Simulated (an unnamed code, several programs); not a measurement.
BaO in the CsCl structure, relaxed with r2SCAN in the unnamed code (plane waves, PAW): space group Pm-3m (No. 221), cubic; a = 3.319 Å in the conventional setting, 18.28 Å³ an atom. Ba is surrounded by 8 O at 2.87 Å; O is surrounded by 8 Ba at 2.87 Å. The cell was then scaled with its shape and fractional coordinates held. No spin polarisation. The prototype was imposed, so other structures may be more stable.

| V (Å³/atom) | E (meV/atom) |
| --- | --- |
| 17.182 | 19.98 |
| 18.279 | 0.00 |
| 18.828 | 4.20 |
| 19.376 | 15.92 |

(1) Pass a cubic E = c₀ + c₁u + c₂u² + c₃u³, with u = V − 18.416 Å³, through these points.

(2) Where is the minimum, and what bulk modulus follows?

(3) Predict the energy and the pressure at the withheld volume, 17.731 Å³.

## Answers

(1) c₀ = 0.26, c₁ = +3.905, c₂ = 14.318, c₃ = -1.4544 (meV and Å³).

(2) dE/du = 0 at u = -0.134, so V₀ = 18.28 Å³. B = V₀ d²E/dV² = 18.28 × (2c₂ + 6c₃u) = 18.28 × 29.803 = 545 meV/Å³, and 1 meV/Å³ is 0.16022 GPa: 87 GPa. A third-order Birch-Murnaghan fit to all five points gives 18.28 Å³ and 87 GPa.

(3) With u = -0.685: E ≈ 4.77 meV and P = −dE/dV ≈ +2.85 GPa. The run gives 4.72 meV and, from its stress, +2.83 GPa.

Timing: 5 of the runs behind this (r2SCAN single point; inputs of 2 atoms) needed 1.3 to 1.5 s of wall time each (median 1.4 s), on 2 threads of Arm Neoverse V1. Launch command: `dft run input.yaml --threads 2 --pin off --max-ram 2764MiB --backend cpu --events-out ev --progress --plain --runs-dir out`. The hosts were shared, so the times are rough. The unnamed code was a development build.
